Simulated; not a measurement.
# Reading a calculation: ScAs in the rocksalt structure

**The experiment.** The Crystallography Open Database holds a cell as deposited of cubic ScAs (space group Fm-3m), temperature not stated (1977): a = 5.464 Å, 20.39 Å³/atom.

The computed numbers are results of PBE, scalar-relativistic (no spin polarisation) in a plane-wave PAW code at 420 eV, Γ-centred 10×10×10 mesh, 0.05 eV Gaussian smearing. The datasets are the program's generated set soft_2.

The start was a prototype's sites filled with these elements; the Crystallography Open Database holds the compound in this structure.

The relaxed structure (symmetry read at 0.01 Å). Symmetry: Fm-3m, No. 225, cubic system. Conventional cell: a = 5.484 Å, b = 5.484 Å, c = 5.484 Å, α = 90.00°, β = 90.00°, γ = 90.00°. Sc (site symmetry m-3m) has 6 As at 2.74 Å as nearest neighbours. As (site symmetry m-3m) is surrounded by 6 Sc at 2.74 Å. (Shells end 15 % past the nearest neighbour.)

Results at this level of theory:

- Volume: 20.61 Å³/atom
- Band gap: zero (metallic)
- Density of states at the Fermi level: 0.12 states/(eV·atom)
- Bader charges: Sc 1.58; As -1.58 e
- Formation energy from the elements (0 K, uncorrected): -1.38 eV/atom
- Bulk modulus (Birch–Murnaghan): 85 GPa
- Pressure derivative B0′: 3.8

Q: Should it be a metal or an insulator?

A: Formal charges Sc³⁺, As³⁻ balance and leave closed shells on every ion, yet the run finds no gap: the anions' valence bands overlap the cations' empty bands by 1.4 eV on the mesh. A better functional would shrink the overlap, but with one this large it would likely leave a semimetal or metal.

Bader charges against formal ones: Sc +1.58 (+3), As −1.58 (−3). The cations give up 53 % of the formal charge; Bader charges stay under formal ones because the anions' density reaches into the cations' basins, the more so the higher the formal charge and the softer the anion.

Q: How stiff is it, in energy terms?

A: B0·V0 = 84.8 GPa × 20.61 Å³ = 10.91 eV/atom sets the scale: near the minimum ΔE ≈ ½ B0 V0 x², with x = V/V0 − 1, and a pressure of 0.8 GPa squeezes the volume by about 1 %. At the ends of the curve: x = −5.5 % predicts 16.6 meV/atom and the run gives 18.2; x = +10.0 % predicts 54.4 meV/atom and the run gives 46.7. Compression costs more and expansion less than the parabola says, since the crystal stiffens as it shrinks; B0′ measures that.

**Comparison.** The computed cell (5.484 Å, 20.61 Å³/atom) differs from the database's by +1.1 % in volume, about +0.4 % in length. PBE usually overestimates volumes by a few per cent.

Cost: 8 of the runs behind this (PBE single point; inputs of 2 atoms) took 1 to 9.1 s of wall time each (median 1.1 s), on 2 threads of Arm Neoverse V1. Launch command: `dft run input.yaml --threads 2 --pin off --max-ram 2662MiB --backend cpu --events-out ev --progress --plain --runs-dir out`. The hosts were shared, and the program was a development build.
